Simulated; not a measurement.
# ZnSnN2: a single-point run

The task is a single-point run on ZnSnN2. The structure is shown as the input types it. The cell is built on a prototype (ordering on zincblende) and needn't be the phase found in nature.

Method: density functional or hybrid calculation with the settings of its input, plane waves (as first typed).

3 further runs of the same task are left out: 2 for a known fault of the program, 1 that didn't finish.

## Step 1: The starting structure

It takes space group R3m (No. 160, trigonal). The conventional cell has a = 3.388 Å, b = 3.388 Å, c = 16.408 Å, α = 90.00°, β = 90.00°, γ = 120.00°. Around Zn (site symmetry 3m) lie 4 N at 2.03 to 2.11 Å. Around Sn (site symmetry 3m) lie 4 N at 2.01 to 2.11 Å. N (site symmetry 3m) has 1 Sn at 2.01 Å and 3 Zn at 2.03 Å as nearest neighbours. Around N (site symmetry 3m) lie 1 Zn at 2.11 Å and 3 Sn at 2.11 Å.

As a file:

```cif
data_structure
_symmetry_space_group_name_H-M 'R3m:H'
_symmetry_Int_Tables_number 160
_cell_length_a 3.3878
_cell_length_b 3.3878
_cell_length_c 16.4075
_cell_angle_alpha 90.000
_cell_angle_beta 90.000
_cell_angle_gamma 120.000
_cell_volume 163.08
loop_
_atom_site_label
_atom_site_type_symbol
_atom_site_symmetry_multiplicity
_atom_site_Wyckoff_symbol
_atom_site_fract_x
_atom_site_fract_y
_atom_site_fract_z
_atom_site_occupancy
Zn1 Zn 3 a 0.66667 0.33333 0.32785 1
Sn1 Sn 3 a 0.33333 0.66667 0.17157 1
N1 N 3 a 0.33333 0.66667 0.29437 1
N2 N 3 a 0.00000 0.00000 0.12287 1
```

## Step 2: The calculation

Input file input.yaml:

```yaml
crystal:
  lattice:
    - [1.6938911208, 0.9779684946, 5.4691800158]
    - [-1.6938911208, 0.9779684946, 5.4691800158]
    - [0.0, -1.9559369891, 5.4691800158]
  atoms:
    - { symbol: Zn, position: [1.0054824419, 0.0054824419, 0.0054824419] }
    - { symbol: Sn, position: [0.4950926469, 0.4950926469, 0.4950926469] }
    - { symbol: "N", position: [0.3722977454, 0.3722977454, 0.3722977454] }
    - { symbol: "N", position: [0.8771271658, 0.8771271658, 0.8771271658] }
kpoints:
  mp_grid: { grid: [1, 1, 1] }
hamiltonian:
  xc: pbesol
scf:
  occupations: { method: fermi_dirac, width: 0.02 }
  n_extra_bands: 5
output:
  forces: true
  stress: true
  eigenvalues: true
```

Run with:

```bash
$ dft run input.yaml --threads 4 --pin off --max-ram 3686MiB --backend cpu --events-out ev --progress --plain --runs-dir out
```

**Question.** How will this run end, and is anything wrong with its input?

The program finished normally. It gives a pressure of 43 GPa and a largest force of 3.4 eV/Å, which is large; a structure far from rest gives such values too, whatever the setting.

Look at the input: kpoints.mp_grid.grid is [1, 1, 1]. One k-point can't sample the Brillouin zone of so small a cell.

Run again and compare: set kpoints.mp_grid.grid to [6, 6, 6].

Timing: of two timed runs behind this (inputs of 4 atoms), the shorter took 0.57 s of wall time and the longer 1.5 s, on 4 threads (processor not recorded). Of these: PBEsol single point, 1.5 s. The program was a development build.
